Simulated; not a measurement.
# LiF: a single-point run

Aim: a sound single-point run of LiF. The structure is shown as the input types it. The cell is built on a prototype (h-MgO type) and needn't be the phase found in nature.

Program: an electronic-structure code. Level of theory: density functional or hybrid calculation with the settings of its input, plane waves (as first typed). These are calculated values, not measurements.

1 further run of the same task is left out (it didn't finish).

### Step 1. The structure to begin with

Symmetry: P6_3/mmc, No. 194, hexagonal system. Conventional cell: a = 3.280 Å, b = 3.280 Å, c = 4.000 Å, α = 90.00°, β = 90.00°, γ = 120.00°. Li (site symmetry -6m2) has 5 F at 1.89 to 2.00 Å as nearest neighbours. Around F (site symmetry -6m2) lie 5 Li at 1.89 to 2.00 Å.

As a file:

```cif
data_structure
_symmetry_space_group_name_H-M 'P 1'
_symmetry_Int_Tables_number 1
_cell_length_a 3.2801
_cell_length_b 3.2801
_cell_length_c 3.9996
_cell_angle_alpha 90.000
_cell_angle_beta 90.000
_cell_angle_gamma 120.000
_cell_volume 37.27
loop_
_atom_site_label
_atom_site_type_symbol
_atom_site_fract_x
_atom_site_fract_y
_atom_site_fract_z
_atom_site_occupancy
Li1 Li 0.33333 0.66667 0.25000 1
Li2 Li 0.66667 0.33333 0.75000 1
F1 F 0.66667 0.33333 0.25000 1
F2 F 0.33333 0.66667 0.75000 1
```

### Step 2. The run

input.yaml reads:

```yaml
crystal:
  lattice:
    - [3.2800798842, 0.0, 0.0]
    - [-1.6400399421, 2.8406325061, 0.0]
    - [0.0, 0.0, 3.9995958328]
  atoms:
    - { symbol: Li, position: [0.3333333333, 0.6666666667, 0.25] }
    - { symbol: Li, position: [0.6666666667, 0.3333333333, 0.75] }
    - { symbol: F, position: [0.6666666667, 0.3333333333, 0.25] }
    - { symbol: F, position: [0.3333333333, 0.6666666667, 0.75] }
kpoints:
  mp_grid: { grid: [6, 6, 4] }
hamiltonian:
  xc: pbe
scf:
  occupations: { method: fixed }
  n_extra_bands: 5
  max_iter: 83
output:
  forces: true
  stress: true
  eigenvalues: true
basis:
  ecutrho_ratio: 1
```

On the command line:

```bash
dft run input.yaml --threads 4 --pin off --max-ram 3686MiB --backend cpu --events-out ev --progress --plain --runs-dir out
```

What happens when this is run?

The program finished normally, with warnings (cutoff below recommended). Its log warns: «basis.ecutrho_ratio = 1 (ecutrho = 420 eV) is below the records' recommended 1680 eV»

In the input, basis.ecutrho_ratio is 1. The grid or cutoff for the density and potential is too coarse for the wavefunction basis: a density holds Fourier components up to twice the waves' wavevector.

To check: delete basis.ecutrho_ratio (the default then holds).

Of two timed runs behind this (inputs of 4 atoms), the shorter took 1.6 s of wall time and the longer 1.8 s, on 4 threads (processor not recorded). Among them: PBE single point, 1.6 s. The program was a development build.
